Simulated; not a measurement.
**LDA, PBE, PBEsol and r²SCAN on Mg**

```xyz
1
Lattice="-1.7919 1.7919 1.7919 1.7919 -1.7919 1.7919 1.7919 1.7919 -1.7919" Properties=species:S:1:pos:R:3 pbc="T T T"
Mg    0.0000    0.0000    0.0000
```

The conventional cell has a = 3.584 Å, b = 3.584 Å, c = 3.584 Å, α = 90.00°, β = 90.00°, γ = 90.00°. Mg (atom 1) is surrounded by 8 Mg at 3.10 Å.

The structure comes from a relaxation in the same program, started in the bcc type, and has space group Im-3m. Whether it is a known phase or the ground state wasn't checked.

One fixed cell is solved with several functionals by LAPW (all electrons), scalar-relativistically. A positive pressure means that the functional wants a larger cell.

The runs use a Γ-centred 13×13×13 k mesh, Fermi–Dirac smearing of 0.05 eV, basis error target 0.25 meV/atom, no spin polarisation.

| setting | P (GPa) | lowest level at Γ above −25 eV, from the valence-band top or, without a gap, the Fermi level (eV) |
| --- | --- | --- |
| PBE | ? | -6.96 |
| LDA | -2.01 | -6.95 |
| PBEsol | -0.70 | -6.96 |
| r²SCAN | ? | -7.44 |

(1) Fill in "P (GPa)" for the row "PBE".

(2) Fill in "P (GPa)" for the row "r²SCAN".

Answers

(1) -0.02.

(2) -0.76.

Timing: 4 timed runs behind this needed 1.9 to 2.9 s of wall time each, on one thread (processor not recorded). The program was a development build.
